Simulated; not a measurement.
# KEuS2 (NaFeO2 type): zero-pressure volume and bulk modulus with r²SCAN + D3(BJ)-ATM

The task here is to estimate one member of a computed series from the others.

Program: an electronic-structure code. Level of theory: DFT r²SCAN + D3(BJ)-ATM with U = 4 eV on Eu 4f, scalar-relativistic, plane waves, PAW. These are calculated values, not measurements.

9 further runs of the same task are left out: 6 that didn't finish, 3 set aside as unsound or not needed.

## Starting point

The structure is trigonal, space group R-3m (No. 166). Conventional cell: a = 4.138 Å, b = 4.138 Å, c = 21.404 Å, α = 90.00°, β = 90.00°, γ = 120.00°. Around K (site symmetry -3m) lie 6 S at 3.18 Å. Around Eu (site symmetry -3m) lie 6 S at 2.81 Å. S (site symmetry 3m) is surrounded by 3 Eu at 2.81 Å and 3 K at 3.18 Å.

Structure file:

```xyz
4
Lattice="2.0689 1.1945 7.1347 -2.0689 1.1945 7.1347 0.0000 -2.3890 7.1347" Properties=species:S:1:pos:R:3 pbc="T T T"
K     0.0000    0.0000   10.7021
Eu    0.0000    0.0000    0.0000
S     0.0000    0.0000    5.6633
S     0.0000    0.0000   15.7408
```

At PBE+U (U_eff = 6 eV on Eu 4f), an earlier run found 1.81 GPa for this cell of 26.448 Å³/atom (8×8×8 mesh), a metal on this mesh, moments in the atoms' spheres Eu 6.19; S -0.12 μB.

Set-up of the first run:

input.yaml reads:

```yaml
crystal:
  lattice:
    - [2.0689162297, 1.1944893422, 7.1347110887]
    - [-2.0689162297, 1.1944893422, 7.1347110887]
    - [0.0, -2.3889786843, 7.1347110887]
  atoms:
    - { symbol: K, position: [0.5, 0.5, 0.5] }
    - { symbol: Eu, position: [0.0, 0.0, 0.0], spin: 6.81 }
    - { symbol: S, position: [0.264590025, 0.264590025, 0.264590025] }
    - { symbol: S, position: [0.735409975, 0.735409975, 0.735409975] }
basis:
  ecutwfc: 500
  ecutrho_ratio: 4
kpoints:
  mp_grid: { grid: [8, 8, 8] }
hamiltonian:
  xc: r2scan
  dispersion: d3bjatm
  hubbard: { sites: [{ species: Eu, l: f, u_eff: 4.0 }] }
scf:
  occupations: { method: gaussian, width: 0.05 }
  lower_state_search: "off"
output:
  forces: true
  stress: true
  eigenvalues: true
  populations: true
magnetization:
  spin_polarized: true
relax:
  f_tol: 0.02
  max_steps: 40
  cell: { stress_tol: 0.2, fix: [volume] }
checkpoint:
  read: start.run
  write: ck
  compress: false
  write_wavefunctions: false
  write_every: 100000
```

start.run holds the state of a PBE+U run on this cell.

Command:

```console
dft run input.yaml --threads 4 --pin off --max-ram 6144MiB --backend cpu --events-out ev --progress --plain --runs-dir out
```

Among the steps run: At the given cell; Stepping to 26.554 Å³/atom; Stepping to 26.775 Å³/atom; Volume × 0.98 of the new zero; Volume × 1.02 of the new zero; Volume × 0.96 of the new zero; Volume × 1.04 of the new zero.

One table of the session follows, with a row left open; its other results are not shown here.

It belongs to the step «Energy and pressure against volume». 

```
volume (Å³/atom)  energy (meV/atom)  pressure (GPa)
          25.704               5.66            1.82
          26.239                  ?               ?
          26.775               0.00           -0.05
          27.310               1.50           -0.83
          27.846               5.46           -1.52
```

Estimate the missing values for volume (Å³/atom) = 26.239.

Worked estimate for «energy (meV/atom)». A straight line through the neighbours (25.704, 5.66) and (26.775, 0.00) gives 5.66 + (0.00 − 5.66) × (26.239 − 25.704) / (26.775 − 25.704) = 2.83; a parabola fitted to 3 rows on both sides gives 1.39.

**Answer.** energy (meV/atom): 1.27; pressure (GPa): 0.83. In «energy (meV/atom)» the line misses by +1.56 and the parabola by +0.12.

Caveats from the session: Warnings in the runs' records: filled band counts differ across k points.

Timing: 8 of the runs behind this (inputs of 4 atoms) took 38 s to 2.2 min of wall time each (median 2 min), on 4 threads of Arm Neoverse V1. Among them: PBE+U fixed-volume relaxation, 38 s. The hosts were shared with other jobs. The program was a development build.
